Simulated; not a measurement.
The elements of this relaxed trial crystal are hidden behind letters.

```
lattice vectors (Å)
  -4.3639    4.3639    2.7601
   4.3639   -4.3639    2.7601
   4.3639    4.3639   -2.7601
fractional positions
X 0.3569 0.4572 0.3035
X 0.2072 0.4037 0.6003
X 0.3931 0.7928 0.1965
X 0.8034 0.6069 0.3997
X 0.5428 0.8463 0.8997
X 0.5963 0.1966 0.8035
X 0.9466 0.6431 0.1003
X 0.1537 0.0534 0.6965
Z 0.7500 0.2500 0.5000
Z 0.0000 0.0000 0.0000
```

All numbers below come from an electronic-structure code, DFT PBE, scalar-relativistic, plane waves, PAW. Plane waves to 420 eV, a 6×6×6 mesh through Γ for the 10-atom cell and 0.02 eV Gaussian smearing; no spin polarisation.

```
Space group                               : I4_1/a (No. 88)
Conventional cell                         : a = 8.728 Å, c = 5.520 Å
Volume per atom                           : 21.02 Å³
Density                                   : 2.92 g/cm³
Energy over the elements                  : +0.008 eV/atom
Gap on the 6×6×6 mesh of the 10-atom cell : 0.72 eV
```

Energies are uncorrected and count from the elements' standard states at the same level.

**Question.** X is a p-block element of period 3 and Z is a p-block element of period 4. Which elements are they?

**Answer.** X = Si, Z = Ge, so the formula is Si4Ge. Density times volume gives a mean mass of 2.92 × 21.02/1.6605 = 37.0 u per atom, and this set has 37.0 u. Among the elements that the hints allow, noble gases aside, only these give it. Around Si lie 3 Si at 2.37 Å and 1 Ge at 2.42 Å; around Ge lie 4 Si at 2.42 Å.

Kohn–Sham gaps at this level usually fall short of measured ones. A band path finds a smaller gap than this mesh does: 0.59 eV. A later test with randomly moved atoms came back to the same energy, though modes that don't fit the test's cell weren't probed.

Timing: of two of the runs behind this (PBE cell relaxation; inputs of 10 atoms), the shorter took 8 s of wall time and the longer 25 s, on one thread of AMD EPYC 9R45 (Zen 5). Launch command: `dft run input.yaml --threads 1 --pin off --max-ram 2560MiB --backend cpu --events-out ev --progress --plain --runs-dir out`. The hosts were shared, and the program was a development build.
